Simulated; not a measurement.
# CsCl-type ScPt

Method: PBE, scalar-relativistic; no spin polarisation; PAW, 420 eV, 10×10×10 k-mesh, Gaussian smearing of 0.05 eV; PAW files: the program's generated set soft_2.

```
CELL_PARAMETERS angstrom
3.30485 0.00000 0.00000
0.00000 3.30485 0.00000
0.00000 0.00000 3.30485
ATOMIC_POSITIONS crystal
Sc 0.00000 0.00000 0.00000
Pt 0.50000 0.50000 0.50000
```

The start was a prototype's sites filled with these elements; the Crystallography Open Database holds the compound in this structure.

The cell is relaxed to zero pressure at this level.

The cell has space group Pm-3m (read at 0.01 Å). In it the stress is 0.00, 0.00, 0.00, 0.00, 0.00, 0.00 GPa and the largest force component 0.000 eV/Å. Each change below starts from this cell, without further relaxation. Stress is in GPa, positive in compression, in the order xx, yy, zz, yz, xz, xy; energies are counted from the cell above and are free energies with the smearing's entropy, which match forces and stress in a metal.

What happens when atom 1 (Sc) is moved by 0.20 Å along y?

The energy changes by 62.5 meV per cell, and the force on it along the shift is -0.639 eV/Å (−F/u = 3.19 eV/Å²). Stress: 1.91, 0.95, 1.91, 0.00, 0.00, 0.00.
| atom | Fx (eV/Å) | Fy | Fz |
| --- | --- | --- | --- |
| Sc1 | 0.000 | -0.639 | 0.000 |
| Pt2 | 0.000 | 0.639 | 0.000 |
In a harmonic crystal the energy would rise by −½F·u = ½ × 3.19 × 0.20² eV = 63.9 meV, which matches.

One atom was moved along a Cartesian axis, and these forces appeared. Which atom, and about how far?
| atom | Fx (eV/Å) | Fy | Fz |
| --- | --- | --- | --- |
| Sc1 | -0.373 | 0.000 | 0.000 |
| Pt2 | 0.373 | 0.000 | 0.000 |

Atom 1 (Sc) is moved by 0.12 Å along x; the energy changes by 22.3 meV per cell. Moving the other atom the opposite way is the same thing.

A single strain component, atoms carried along, gave the stress -1.32, -1.33, -1.33, 0.00, 0.00, 0.00. Which component, and about how large?

An engineering strain of 1 % in xx; the energy changes by 1.5 meV per cell.

What stress follows from an engineering strain of -2 % in xx, atoms carried along?

2.84, 2.90, 2.90, 0.00, 0.00, 0.00 GPa; the energy changes by 7.0 meV per cell.
The change of the stress over the strain gives a clamped-atom stiffness of about 142 GPa for this component, a secant value that lies under the elastic constant in tension and over it in compression, by several per cent for each per cent of strain.
In a harmonic crystal the energy would rise by V(½Cε² − σ₀ε), with σ₀ the stress of the unstrained cell, = 6.4 meV, close to the run's value; the rest is anharmonic or numerical.

All atoms and the cell are disturbed at random:
```xyz
2
Lattice="3.3404 -0.0039 -0.0136 -0.0039 3.2305 0.0138 -0.0136 0.0138 3.3440" Properties=species:S:1:pos:R:3 pbc="T T T"
Sc    0.0016   -0.0060    0.0664
Pt    1.6598    1.6262    1.6057
```
Give the energy change, the stress and the forces.

29.4 meV per cell; stress 1.02, 0.45, 0.55, -0.49, 0.47, 0.11 GPa.
| atom | Fx (eV/Å) | Fy | Fz |
| --- | --- | --- | --- |
| Sc1 | -0.027 | 0.053 | -0.427 |
| Pt2 | 0.027 | -0.053 | 0.427 |

All atoms and the cell are disturbed at random:
```
CELL_PARAMETERS angstrom
3.34966 0.00682 0.01242
0.00682 3.29870 -0.01355
0.01242 -0.01355 3.24575
ATOMIC_POSITIONS crystal
Sc 0.99362 0.97245 0.98216
Pt 0.50638 0.52755 0.51784
```
Give the energy change, the stress and the forces.

82.8 meV per cell; stress 3.37, 2.19, 2.96, 1.41, -0.12, 0.19 GPa.
| atom | Fx (eV/Å) | Fy | Fz |
| --- | --- | --- | --- |
| Sc1 | 0.136 | 0.636 | 0.423 |
| Pt2 | -0.136 | -0.635 | -0.423 |

For elements this heavy, spin–orbit coupling would shift levels and gaps; it isn't included here.

The uniaxial strains expose a very soft tetragonal shear. At 1 % extension the stress is -1.32 GPa along the strained axis and -1.33 GPa across it, and at -2 % the values are 2.84 and 2.90 GPa. C11 therefore barely differs from C12 and appears slightly smaller, which taken literally would violate the cubic stability condition. Since the compound is known in this structure, the lattice is better called marginal: so small a difference could change sign with k-mesh or smearing, and thermal motion may also help stabilise the cubic phase.

The geometry explains much of the softness. The Sc–Pt neighbours lie along the body diagonals, whose lengths a volume-conserving tetragonal strain leaves unchanged to first order. Resistance must then come from like-atom interactions and directional d bonding. Displacing Sc against Pt does alter these contacts, hence the clear restoring force of 3.19 eV/Å². That force speaks only for the zone-centre optical mode; instabilities at other wavevectors remain untested.

Cost: 7 timed runs behind this (PBE single point; inputs of 2 atoms) took 1.6 to 9.9 s of wall time each (median 3.6 s), on 2 threads of Arm Neoverse V2. Launch command: `dft run input.yaml --threads 2 --pin off --max-ram 2662MiB --backend cpu --events-out ev --progress --plain --runs-dir out`. The hosts were shared with other jobs. The program was a development build.
